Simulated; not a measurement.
A trial cell of La₃LuO₆, before relaxation:

```
La Lu O
1.0
     3.98629    0.00000    0.00000
     0.00000    6.20766    0.00000
     0.00000    0.00000    6.90446
La Lu O
3 1 6
Direct
  0.50000 0.25000 0.16667
  0.00000 0.25000 0.66667
  0.00000 0.75000 0.33333
  0.50000 0.75000 0.83333
  0.12500 0.00000 0.12500
  0.62500 0.00000 0.62500
  0.62500 0.00000 0.37500
  0.12500 0.00000 0.87500
  0.75000 0.00000 0.00000
  0.25000 0.00000 0.50000
```

Computed with an electronic-structure code, DFT PBE, scalar-relativistic, plane waves, PAW. Cutoff 420 eV, Gaussian smearing, Γ-centred meshes. Cell and atoms relax first on a coarse mesh and then on a converged one. In between, the cell is made exact in the group found at 0.06 Å. The steps can't lower the symmetry of their start. No spin polarisation.

A guess keeps its type if space group and coordination stay and the shape of the cell changes little (axis ratios within about 15 %, angles within 6°); the volume may change.

Problem. Does this structure survive the relaxation?

Solution. It doesn't keep its type. The symmetry stays P1 (No. 1). The volume per atom grows by 1.5 %, from 17.1 to 17.3 Å³. The shortest distance goes from 1.73 Å (O–O) to 2.17 Å (Lu–O). Counting neighbours within 15 % of an atom's shortest distance, the start has La 3, Lu 3, O 2 and the end La 5/6, Lu 5, O 3/4. In detail, at the end La on its first site has 5 O at 2.30–2.48 Å, 1 O at 3.07 Å and 2 Lu at 3.46–3.50 Å; around Lu lie 5 O at 2.17–2.25 Å, 1 O at 2.52 Å, 6 La at 3.39–3.65 Å, 1 O at 4.16 Å, 4 Lu at 4.25–4.45 Å, 1 La at 4.33 Å and 1 O at 4.46 Å; O on its first site is surrounded by 3 La at 2.37–2.42 Å and 1 La at 2.61 Å; 7 more sites not described.

Space group P1 (No. 1). a = 4.251 Å, b = 4.446 Å, c = 9.304 Å, α = 88.38°, β = 80.65°, γ = 89.77°
```
atom  site  symmetry       x       y       z
  La    1a         1  0.4425  0.8064  0.0813
  La    1a         1  0.2344  0.7864  0.6077
  La    1a         1  0.8347  0.2782  0.3235
  Lu    1a         1  0.6618  0.3158  0.7941
   O    1a         1  0.8991  0.7614  0.1965
   O    1a         1  0.1806  0.2829  0.7293
   O    1a         1  0.3175  0.0925  0.3818
   O    1a         1  0.6204  0.8174  0.8137
   O    1a         1  0.5565  0.3066  0.0303
   O    1a         1  0.7525  0.5524  0.5417
```

The last run used a 6×6×4 mesh (in the run's order of axes) for its 10-atom cell and Gaussian smearing of 0.02 eV.

In counts of neighbours, a slash parts the counts of unlike sites.

Wall time of the runs with 10 atoms in the input, where recorded: PBE single point, 21 s; PBE cell relaxation (2 runs), 6.6 to 17 min each. They ran on 4 threads of Intel Xeon at 2.7 GHz. Launch command: `dft run input.yaml --threads 4 --pin off --max-ram 8192MiB --backend cpu --events-out ev --progress --plain --runs-dir out`. This isn't a like-for-like benchmark. The hosts were shared with other jobs. The program was a development build.
